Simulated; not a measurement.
## How settings move the G0W0 gap of KYS₂ (ordering on rocksalt)

KYS₂, ordered on the rocksalt lattice (R-3m) with 4 atoms a cell, relaxed with r2SCAN; one-shot G0W0 without spin-orbit coupling. No spin polarisation. The prototype was imposed, so other structures may be more stable.

```
K Y S
1.0
     2.02188    1.16733    7.31288
    -2.02188    1.16733    7.31288
     0.00000   -2.33466    7.31288
K Y S
1 1 2
Cartesian
  2.0219 1.1673 7.3129
  0.0000 0.0000 10.9693
  0.0000 0.0000 5.1399
  0.0000 0.0000 16.7987
```

Gaps are read over the mesh points alone. G0W0 here is at a finite number of bands, screening cutoff and k mesh, not at the basis limit.
```csv
start,potentials,frequency model,mesh,empty bands,screening cutoff (eV),Kohn-Sham gap (eV),G0W0 gap (eV),rough cost
PBE,PAW,contour deformation,4×4×4,168,80,2.33,3.65,4 core-minutes
PBE,PAW,contour deformation,4×4×4,389,140,2.33,3.78,14 core-minutes
PBE,PAW,contour deformation,4×4×4,715,210,2.33,3.83,60 core-minutes
```

G0W0 moves the gap on the mesh from 2.33 eV (PBE) to 3.83 eV (Γ to F). Renormalisation factors Z lie between 0.74 and 0.80.

Raising bands and cutoff together moves the gap by +0.13 eV (80 to 140 eV), then +0.05 eV (140 to 210 eV); the last step is still large, so the basis limit isn't reached.

Hardware for the timed runs behind this: 2 threads of Arm Neoverse V2. The hosts were shared with other jobs. The program was a development build.
